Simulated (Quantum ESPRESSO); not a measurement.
Runs of Quantum ESPRESSO 7.5 on RbSi. It takes space group P4/mmm (No. 123, tetragonal). The conventional cell has a = 3.787 Å, b = 3.787 Å, c = 4.021 Å, α = 90.00°, β = 90.00°, γ = 90.00°. Rb (site symmetry 4/mmm) is surrounded by 8 Si at 3.35 Å and 4 Rb at 3.79 Å. Si (site symmetry 4/mmm) is surrounded by 8 Rb at 3.35 Å and 4 Si at 3.79 Å. The cell was built by a generator and needn't be a form met in nature.

```tsv
task	level	potentials or basis	cell	cutoff (eV)	smearing	form of the LDA correlation	dos occupations	ASE optimiser	gap on the mesh (eV)	pressure (GPa)
single point	LDA	SG15 PBE 1.2	as given	626	methfessel-paxton 0.136 eV	PZ81	-	-	none	1.1
projected density of states	PW91	PseudoDojo 0.4 SR PBE stringent	as given	1225	fermi-dirac 0.2 eV	-	tetrahedra_opt	-	none	(a)
relaxation of cell and atoms	PBE+D3(BJ)	GBRV 1.5 PBE	relaxed	612	fermi-dirac 0.1 eV	-	-	BFGS	none	0.0
single point	PBE	SSSP 1.3 efficiency PBE	as given	816	fermi-dirac 0.05 eV	-	-	-	none	3.8
```

Alike in all rows: no spin polarisation; k mesh 7 × 7 × 7.

Fill in the values left out.

(a) 4.1.

Caveats: the potentials were made for another functional, which shifts forces and pressure (some runs); pairwise dispersion overbinds metals, which lowers pressure and volume (some runs).

A k mesh can miss the band edges, and the runs leave out spin-orbit coupling on Rb.

A gap of «none» marks a metal or a gap under the smearing width.

Cost: 4 timed runs behind this (inputs of 2 atoms) took 7.5 to 72 s of wall time each, on one thread of Intel Xeon 6975P-C (Granite Rapids). For example: LDA single point, 7.5 s; PBE single point, 15 s; PBE+D3(BJ) cell relaxation, 60 s. This isn't a like-for-like benchmark. The hosts were shared with other jobs, which can slow a run.
